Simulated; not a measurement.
Recipe of this trial structure of MgOsC6N6: cyanide-bridged rock-salt net of two metals, 0 guest cations a cell (Fm-3m, No. 225). Lengths were set from tabulated atomic sizes, so they are only a guess.

```cif
data_structure
_symmetry_space_group_name_H-M 'P 1'
_symmetry_Int_Tables_number 1
_cell_length_a 7.2705
_cell_length_b 7.2705
_cell_length_c 7.2705
_cell_angle_alpha 60.000
_cell_angle_beta 60.000
_cell_angle_gamma 60.000
_cell_volume 271.75
loop_
_atom_site_label
_atom_site_type_symbol
_atom_site_fract_x
_atom_site_fract_y
_atom_site_fract_z
_atom_site_occupancy
Mg1 Mg 0.50000 0.50000 0.50000 1
Os1 Os 0.00000 0.00000 0.00000 1
C1 C 0.81560 0.18440 0.18440 1
C2 C 0.18440 0.81560 0.18440 1
C3 C 0.18440 0.18440 0.81560 1
C4 C 0.18440 0.81560 0.81560 1
C5 C 0.81560 0.18440 0.81560 1
C6 C 0.81560 0.81560 0.18440 1
N1 N 0.70181 0.29819 0.29819 1
N2 N 0.29819 0.70181 0.29819 1
N3 N 0.29819 0.29819 0.70181 1
N4 N 0.29819 0.70181 0.70181 1
N5 N 0.70181 0.29819 0.70181 1
N6 N 0.70181 0.70181 0.29819 1
```

Theory: DFT PBE, scalar-relativistic, plane waves, PAW. Cutoff 420 eV, Gaussian smearing, Γ-centred meshes. Cell and atoms relax first on a coarse mesh and then on a finer one. In between, the cell is made exact in the group found at 0.06 Å. In metals the finer mesh still leaves noise of several meV/atom or more. The steps can't lower the symmetry of their start. Collinear spin, starting moments Os 1.0 μB.

A guess keeps its type if space group and coordination stay and the shape of the cell changes little (axis ratios within about 15 %, angles within 6°); the volume may change.

Question: Will the relaxed cell still be of the starting type?

Answer: It keeps its type. The symmetry stays Fm-3m (No. 225). The volume per atom grows by 14.0 %, from 19.4 to 22.1 Å³. The shortest distance stays 1.17 Å (C–N). Counting neighbours within 15 % of an atom's shortest distance, the start has C 1, Mg 6, N 1, Os 6 and the end C 1, Mg 6, N 1, Os 6.

Energies over the elements count from the elements' standard structures at the same level (N₂ as a molecule), with no fitted energy shifts.

Question: At what energy does it end?

Answer: +0.23 eV/atom. The separate elements lie lower, so it is unstable against them.

The last run used collinear spin, a 6×6×6 mesh for its 14-atom cell and Gaussian smearing of 0.10 eV. Spin–orbit coupling, which can matter for Os, is left out. The reference form of C is held partly by dispersion forces, which this level lacks. Another magnetic order may lie lower. Symmetry constrained the relaxation, so the result can be a saddle point.

Wall times with 14 atoms in the input, where recorded: PBE single point, 13 s; PBE cell relaxation (2 runs), 63 to 66 s each. They ran on one thread of Intel Xeon 6975P-C (Granite Rapids). Launch command: `dft run input.yaml --threads 1 --pin off --max-ram 2560MiB --backend cpu --events-out ev --progress --plain --runs-dir out`. The times give a sense of scale, and aren't a controlled comparison. The hosts were shared, so the times are rough. The program was a development build.
